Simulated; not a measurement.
These are results of DFT PBE, scalar-relativistic, plane waves, PAW, not measurements. Settings: cutoff 420 eV, Γ-centred meshes spaced at most about 0.3 Å⁻¹, and about 0.25 Å⁻¹ or finer for metals (2π included), Gaussian smearing. Cells run with spin keep no moment; the others have no spin polarisation.

All energies are static (0 K, no zero-point motion).

Problem. Order these relaxed structures of MoW₂ by energy, lowest first, with the energy over the lowest of them.
A.

```
CELL_PARAMETERS angstrom
0.00000 3.69984 3.69984
3.69984 0.00000 3.69984
3.69984 3.69984 0.00000
ATOMIC_POSITIONS crystal
Mo 0.25000 0.25000 0.25000
Mo 0.00000 0.00000 0.00000
W 0.62500 0.12500 0.62500
W 0.62500 0.62500 0.12500
W 0.12500 0.62500 0.62500
W 0.62500 0.62500 0.62500
```

B.

```
CELL_PARAMETERS angstrom
-1.33619 2.29702 4.00346
1.33619 -2.29702 4.00346
1.33619 2.29702 -4.00346
ATOMIC_POSITIONS crystal
Mo 0.00000 0.00000 0.00000
W 0.66796 0.66796 0.00000
W 0.33204 0.33204 0.00000
```

Solution. B (0 meV/atom), A (56 meV/atom). Forms: B Immm; A cubic Laves (C15) type, Fd-3m. Counting all near atoms (those within 1.25 times the shortest distance at each site; a plus sign parts nearer from farther groups): B has Mo 4+8, W 4+8; A has Mo 16, W 6+6. Both come from invented guesses. Shaken at random and relaxed again, B falls into a cell with Mo and W ordered on bcc sites, space group P-3m1 (No. 164), 0.37 eV/atom lower, so it is a saddle point or a shallow minimum. The lowest form computed isn't among them: it has the MoSi2 (C11b) type, space group I4/mmm (No. 139), 16.0 Å³/atom and lies 0.37 eV/atom below the best shown. Even the lowest of the cells shown lies +0.37 eV/atom against the elements.

These runs have no spin–orbit coupling, which can matter for W. Cells without such a test can be saddle points. Some structure types and database cells were kept out of the candidates from the start, so a known form may be missing.
